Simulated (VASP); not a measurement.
# ZnS: NMR shieldings

Wanted: the shieldings and field gradients at the nuclei of ZnS. The cell is of the zinc-blende type, one of the forms listed for this formula, which need not be the common one. The start is a cell from a database of measured crystal structures.

Method: LDA; plane waves and PAW (Zn, S), in the first sound run; inputs show where later runs differ, in VASP 6.6.1.

The database entry behind the starting cell differs from later determinations by our own check (about 0.1 % short), so it need not match the best structure at ambient conditions.

**1. Starting point**

Symmetry: F-43m, No. 216, cubic system. Conventional cell: a = 5.404 Å, b = 5.404 Å, c = 5.404 Å, α = 90.00°, β = 90.00°, γ = 90.00°. Nearest to Zn lie 4 S at 2.34 Å. S has 4 Zn at 2.34 Å nearest. Farther neighbours and most contacts between anions are not listed.

**2. Ground state**

The next steps need an insulator, so the gap is checked first.

The input, INCAR:

```
SYSTEM = ZnS
PREC = Accurate
ENCUT = 400
EDIFF = 1E-07
NELM = 100
ISMEAR = 0
SIGMA = 0.01
LREAL = .FALSE.
ALGO = Normal
GGA = CA
NBANDS = 15
LORBIT = 11
LWAVE = .FALSE.
LCHARG = .FALSE.
KPAR = 2
```

The input, POSCAR:

```
ZnS
1.0
    0.0000000000      2.7020000000      2.7020000000
    2.7020000000      0.0000000000      2.7020000000
    2.7020000000      2.7020000000      0.0000000000
Zn S
1 1
Direct
    0.7500000000      0.7500000000      0.7500000000
    0.0000000000      0.0000000000      0.0000000000
```

The input, KPOINTS:

```
Automatic mesh
0
Gamma
7 7 7
0 0 0
```

PAW data sets: Zn and S (PBE family, release 64).

Run with:

```bash
$ mpirun -np 2 vasp_std
```

The program printed:

```text
[banner, memory and clock lines left out]
running    2 mpi-ranks, on    1 nodes
 distrk:  each k-point on    1 cores,    2 groups
 distr:  one band on    1 cores,    1 groups

 POSCAR found type information on POSCAR ZnS
 POSCAR found :  2 types and       2 ions
|                                                                             |
|               ----> ADVICE to this user running VASP <----                  |
|                                                                             |
|     You enforced a specific xc type in the INCAR file but a different       |
|     [... a line on the potential file left out ...]
|     I HOPE YOU KNOW WHAT YOU ARE DOING!                                     |
|                                                                             |

 LDA part: xc-table for (Slater(with rela. corr.)+CA(PZ))
 , standard interpolation
 POSCAR, INCAR and KPOINTS ok, starting setup
 FFT: planning ... GRIDC
 FFT: planning ... GRID_SOFT
 FFT: planning ... GRID
 WAVECAR not read
 entering main loop
       N       E                     dE             d eps       ncg     rms          rms(c)
DAV:   1     0.703026286959E+02    0.70303E+02   -0.73517E+03   600   0.117E+03
DAV:   2    -0.398555130732E+01   -0.74288E+02   -0.70274E+02   684   0.233E+02
DAV:   3    -0.859275058278E+01   -0.46072E+01   -0.45816E+01   719   0.583E+01
DAV:   4    -0.863720105968E+01   -0.44450E-01   -0.44441E-01   719   0.595E+00
DAV:   5    -0.863770771625E+01   -0.50666E-03   -0.50665E-03   740   0.612E-01    0.614E+00
DAV:   6    -0.822834639396E+01    0.40936E+00   -0.96678E-01   834   0.369E+01    0.485E+00
DAV:   7    -0.820925355570E+01    0.19093E-01   -0.24862E-01   705   0.536E+00    0.235E+00
DAV:   8    -0.820384718463E+01    0.54064E-02   -0.53936E-03   734   0.834E-01    0.610E-01
DAV:   9    -0.820332632101E+01    0.52086E-03   -0.88233E-04   735   0.277E-01    0.832E-02
DAV:  10    -0.820334807250E+01   -0.21751E-04   -0.10258E-04   801   0.132E-01    0.245E-02
DAV:  11    -0.820334586159E+01    0.22109E-05   -0.29583E-05   719   0.953E-02    0.704E-03
DAV:  12    -0.820334588012E+01   -0.18525E-07   -0.19596E-06   942   0.285E-02    0.324E-03
DAV:  13    -0.820334580945E+01    0.70661E-07   -0.34377E-07   661   0.640E-03
   1 F= -.82033458E+01 E0= -.82033458E+01  d E =-.201324E-72
```

The job ended after 2.8 s (2 MPI ranks of Intel Xeon 6975P-C (Granite Rapids), shared host; peak memory 0.25 GiB; 4.7 s of CPU time).

The logs omit lines about the potential files and the build; timing stands in the text.

OUTCAR, selected parts (step 2):

```text
ion  position               nearest neighbor table
   1  0.750  0.750  0.750-   2 2.34   2 2.34   2 2.34   2 2.34
   2  0.000  0.000  0.000-   1 2.34   1 2.34   1 2.34   1 2.34

  LATTYP: Found a face centered cubic cell.
 ALAT       =     5.4040000000

 Subroutine GETGRP returns: Found 24 space group operations
 (whereof 24 operations were pure point group operations)

The static configuration has the point symmetry T_d .

 Found     20 irreducible k-points:

   k-points           NKPTS =     20   k-points in BZ     NKDIM =     20   number of bands    NBANDS=     15

   dimension x,y,z NGX =    28 NGY =   28 NGZ =   28
   dimension x,y,z NGXF=    56 NGYF=   56 NGZF=   56

   ENCUT  =  400.0 eV  29.40 Ry    5.42 a.u.   6.23  6.23  6.23*2*pi/ulx,y,z

   NELECT =      18.0000    total number of electrons

 k-points in reciprocal lattice and weights: Automatic mesh
   0.00000000  0.00000000  0.00000000       0.003
   0.14285714  0.00000000  0.00000000       0.023
   0.28571429  0.00000000  0.00000000       0.023
   0.42857143  0.00000000  0.00000000       0.023
   0.14285714  0.14285714  0.00000000       0.017
   0.28571429  0.14285714  0.00000000       0.070
   0.42857143  0.14285714  0.00000000       0.070
  -0.42857143  0.14285714  0.00000000       0.070
  -0.28571429  0.14285714  0.00000000       0.070
[...]
-0.42857143  0.42857143  0.14285714       0.070
  -0.28571429  0.42857143  0.14285714       0.070

 average (electrostatic) potential at core
       1 -35.9385       2 -88.6882

 E-fermi :   1.9756

 k-point     1 :       0.0000    0.0000    0.0000
  band No.  band energies     occupation
    ...
      5      -4.1391      2.00000
      6      -4.1391      2.00000
      7       1.8501      2.00000
      8       1.8501      2.00000
      9       1.8501      2.00000
     10       3.7320      0.00000
     11       8.1149      0.00000
     12       8.1149      0.00000
     13       8.1149      0.00000
     14      13.3523      0.00000
    ...

 k-point     2 :       0.1429    0.0000    0.0000
  band No.  band energies     occupation
    ...
      5      -4.1411      2.00000
      6      -4.1411      2.00000
      7       0.4388      2.00000
      8       1.6582      2.00000
      9       1.6582      2.00000
     10       4.7250      0.00000
     11       8.0145      0.00000
     12       8.4353      0.00000
     13       8.4353      0.00000
     14      12.8919      0.00000
    ...

 k-point     3 :       0.2857    0.0000    0.0000
  band No.  band energies     occupation
    ...
      5      -4.1343      2.00000
      6      -4.1343      2.00000
      7      -1.5368      2.00000
      8       1.2782      2.00000
      9       1.2782      2.00000
     10       5.1301      0.00000
     11       8.7792      0.00000
     12       8.7792      0.00000
     13       8.9712      0.00000
     14      12.9611      0.00000
    ...

  Total       -1.0888188     -1.0888188     -1.0888188      0.0000000     -0.0000000      0.0000000
  in kB      -44.2160719    -44.2160719    -44.2160719      0.0000000     -0.0000000      0.0000000
  external PRESSURE =     -44.2160719 kB  Pullay stress =       0.0000000 kB

  energy-cutoff  :      400.00
  volume of cell :       39.45
      direct lattice vectors                 reciprocal lattice vectors
     0.000000000  2.702000000  2.702000000    -0.185048113  0.185048113  0.185048113
     2.702000000  0.000000000  2.702000000     0.185048113 -0.185048113  0.185048113
     2.702000000  2.702000000  0.000000000     0.185048113  0.185048113 -0.185048113

 POSITION                                       TOTAL-FORCE (eV/Angst)
 -----------------------------------------------------------------------------------
      4.05300      4.05300      4.05300         0.000000      0.000000      0.000000
      0.00000      0.00000      0.00000        -0.000000     -0.000000     -0.000000
 -----------------------------------------------------------------------------------
    total drift:                                0.000000      0.000000      0.000000

  FREE ENERGIE OF THE ION-ELECTRON SYSTEM (eV)
  ---------------------------------------------------
  free  energy   TOTEN  =        -8.2033458095 eV

  energy  without entropy=       -8.2033458095  energy(sigma->0) =       -8.20334581

 total charge
# of ion       s       p       d       tot
------------------------------------------
    1        0.537   0.489   9.803  10.830
    2        1.306   2.392   0.000   3.698
--------------------------------------------------
tot          1.843   2.882   9.803  14.528

[... 3 further parts left out ...]
```

The gap is read on the k-mesh alone, so it is an upper bound where the band edges lie off the mesh. The PAW data sets were made with PBE, though LDA sets exist; this is a small mismatch.

Numbers from this step:

- free energy (TOTEN): -8.203 eV
- Fermi energy: 1.976 eV
- pressure: -4.422 GPa
- gap on the k-mesh: 1.882 eV
- least direct gap on the k-mesh: 1.882 eV

The cell has a gap of 1.88 eV on this mesh and a pressure of -4.4 GPa, which holds the misfit of the given cell and coordinates with this functional, and any error of cutoff, mesh and data sets.

(Continued in part 2 of 4.)

[Lines on the potential files, build, host, timing and source positions are cut from VASP's logs without a mark.]

[Logs are printed without paths, hosts, clocks, repeated set-up lines and the standing remarks that a program may print on its own settings, such as how far it seeks lower states.]

[Hosts, paths, dates, database ids (printed as entryN), source tags and the programs' standing remarks are cut or masked in the printed files.]
